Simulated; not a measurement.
Relaxed sheet of Zr₂CO₂ (a trial structure of the M2XT2 hcp type), cell area A = 8.842 Å²:

```
CELL_PARAMETERS angstrom
3.19535 0.00000 0.00000
-1.59768 2.76726 0.00000
0.00000 0.00000 34.00000
ATOMIC_POSITIONS crystal
Zr 0.33333 0.66667 0.54346
Zr 0.66667 0.33333 0.45654
C 0.00000 0.00000 0.50000
O 0.00000 0.00000 0.57519
O 0.00000 0.00000 0.42481
```

The calculation used an electronic-structure code, DFT PBE+D3(BJ), scalar-relativistic, plane waves, PAW. Plane waves to 420 eV, a k mesh through Γ of 12×12×1 on the computed 5-atom cell and Gaussian smearing (0.02 eV); no spin polarisation. The sheet is isolated along c (Coulomb cut-off).

Under biaxial strain, atoms relaxed, stress positive in compression; ΔE is the free energy at this smearing, of which the stress is the derivative:

```csv
strain (%),σxx (N/m),σyy (N/m),ΔE (meV/cell),thickness (Å)
-2,8.076,8.076,85.58,5.159
+2,-6.986,-6.986,80.14,5.072
```

**Question.** Which in-plane elastic constants follow from the stresses?

**Answer.** With εxx = εyy = ε the tension along x is (C11 + C12)ε. The central difference gives C11 + C12 = (8.076 − (-6.986))/0.04 = 376.6 N/m and C22 + C12 = 376.6 N/m. The layer modulus for a change of area, (C11 + C22 + 2C12)/4, is 188.3 N/m.

**Question.** Do the energies agree?

**Answer.** The second difference [ΔE(−ε) + ΔE(+ε)]/(A·ε²) = (85.58 + 80.14) meV/(8.842 Å² × 0.0004) × 16.02 N/m per eV/Å² = 750.6 N/m should equal C11 + C22 + 2C12 = 753.1 N/m; they differ by 0.3 %, so the two routes agree. The stress in compression and in tension differ in size because of the third-order constants.

**Question.** The unstrained thickness between the outer atoms is 5.113 Å. How does it respond?

**Answer.** d ln t/dε = (5.072 − 5.159)/(5.113 × 0.04) = -0.43: the sheet thins as it is stretched, as its bonds turn towards the plane.

The sheet strongly resists biaxial strain, and more so in compression than in tension, as expected when short-range repulsion rises faster than bonding weakens. Its stiffness probably comes from the polar Zr–C and Zr–O bonds that link all five atomic layers. The thinning of -0.43 is far less than rigid, merely rotating bonds would give, so the bonds must also lengthen, and this stretching carries much of the load.

These constants belong to the trial stacking. Oxygen lies directly above and below carbon, which puts Zr in a trigonal prism, whereas the established ground state of Zr₂CO₂ has octahedral Zr with oxygen over the other hollow. For formally d⁰ Zr(IV) no d electrons are available to favour the prism, and the eclipsed carbide and oxide ions repel each other. The positive curvature shows resistance to equal biaxial strain only, not stability against a shift of the oxygen layers. Equal stresses along x and y follow from the hexagonal symmetry, and separating C11 from C12 would need a uniaxial or shear strain.

Wall times with 5 atoms in the input, where recorded: PBE+D3(BJ) cell relaxation, 22 s; PBE+D3(BJ) relaxation (5 runs), 38 to 84 s each. They ran on one thread (processor not recorded). The times give a sense of scale, and aren't a controlled comparison. The program was a development build.
